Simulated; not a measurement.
Stability checks on a candidate for SnCl4

The cell was found from a structure generator's guess, not taken from experiment.

All numbers below come from DFT PBE, scalar-relativistic, plane waves, PAW. Plane waves to 420 eV, an 8×8×6 mesh through Γ for the 5-atom cell and 0.10 eV Gaussian smearing; no spin polarisation.

```cif
data_structure
_symmetry_space_group_name_H-M 'P4/mmm'
_symmetry_Int_Tables_number 123
_cell_length_a 4.4876
_cell_length_b 4.4876
_cell_length_c 7.4797
_cell_angle_alpha 90.000
_cell_angle_beta 90.000
_cell_angle_gamma 90.000
_cell_volume 150.63
loop_
_atom_site_label
_atom_site_type_symbol
_atom_site_symmetry_multiplicity
_atom_site_Wyckoff_symbol
_atom_site_fract_x
_atom_site_fract_y
_atom_site_fract_z
_atom_site_occupancy
Sn1 Sn 1 a 0.00000 0.00000 0.00000 1
Cl1 Cl 4 i 0.50000 0.00000 0.20776 1
```

Formation energies are uncorrected and refer to the elements' standard structures at the same level (Cl₂ as a molecule). The references include grey tin.

Problem. These tests were run: energy against the elements; phonons on a 2×2×1 q mesh. What do they show?

Solution.

```json
{"test": "energy against the elements", "result": "−0.50 eV/atom"}
{"test": "phonons on a 2×2×1 q mesh", "result": "imaginary modes down to 211i cm⁻¹"}
```

It fails one test: phonons on a 2×2×1 q mesh. So it isn't even a local minimum.

No dispersion correction is applied, so the spacing and binding between layers, chains or molecules are poorly described. The run for the phonons used an 8×8×6 k mesh and Fermi–Dirac smearing of 0.15 eV.

Wall time of the runs, where recorded: PBE single point (5 atoms), 3.8 s; PBE cell relaxation (3 runs, 5 atoms), 19 to 77 s each; PBE phonon run, 7.6 min. They ran on one thread of Intel Xeon Platinum 8488C (Sapphire Rapids). Launch command: `dft run input.yaml --threads 1 --pin off --max-ram 2048MiB --backend cpu --events-out ev --progress --plain --runs-dir out`. Each time covers all that its run computed. The hosts were shared, and the program was a development build.
